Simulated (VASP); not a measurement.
Wanted: the native input for a VASP 6.6.1 run.

```yaml
Task: relaxation of the atoms
Functional: r2SCAN
Potentials_or_basis: VASP PAW PBE potentials, release 64 (N)
Cutoff: 520 eV
k_mesh: 1 × 1 × 1
Occupations: gaussian, width 0.02 eV
Spin: no spin polarisation
Further_INCAR_settings: ALGO = Normal; EDIFF = 1e-07; ISYM = 0; IBRION = 2; EDIFFG = -0.005; NSW = 90
```

The structure of N2 lies in POSCAR:

```
N
1.0
   10.0000000000      0.0000000000      0.0000000000
    0.0000000000     10.5000000000      0.0000000000
    0.0000000000      0.0000000000     11.0000000000
N
2
Direct
    0.5000000000      0.5000000000      0.4500000000
    0.5000000000      0.5000000000      0.5500000000
```

One way to write it, as run:

INCAR

```
ALGO = Normal
EDIFF = 1E-7
EDIFFG = -0.005
ENCUT = 520
IBRION = 2
ISIF = 2
ISMEAR = 0
ISYM = 0
LASPH = True
LCHARG = False
LMIXTAU = True
LREAL = False
LWAVE = False
METAGGA = R2SCAN
NELM = 80
NSW = 90
PREC = Accurate
SIGMA = 0.02
```

KPOINTS

```
k-points
0
Gamma
  1 1 1
```

Potentials or basis: VASP PAW PBE potentials, release 64 (N).

Launch:

```console
$ cat potpaw_PBE.64/N/POTCAR > POTCAR
$ mpirun -np 1 vasp_std > vasp.out
```

It gave:

| Item | Value |
| --- | --- |
| Energy gained by relaxing | 1.9 meV/atom |
| Ionic steps | 4 |
| Gap between the frontier levels | 8.91 eV |

Caveat: the standard files for N, O and F lose accuracy on very short bonds.

Run time: 29 min on 1 thread of Intel(R) Xeon(R) Platinum 8375C CPU @ 2.90GHz (Ice Lake) (shared host), peak memory 1.2 GiB.
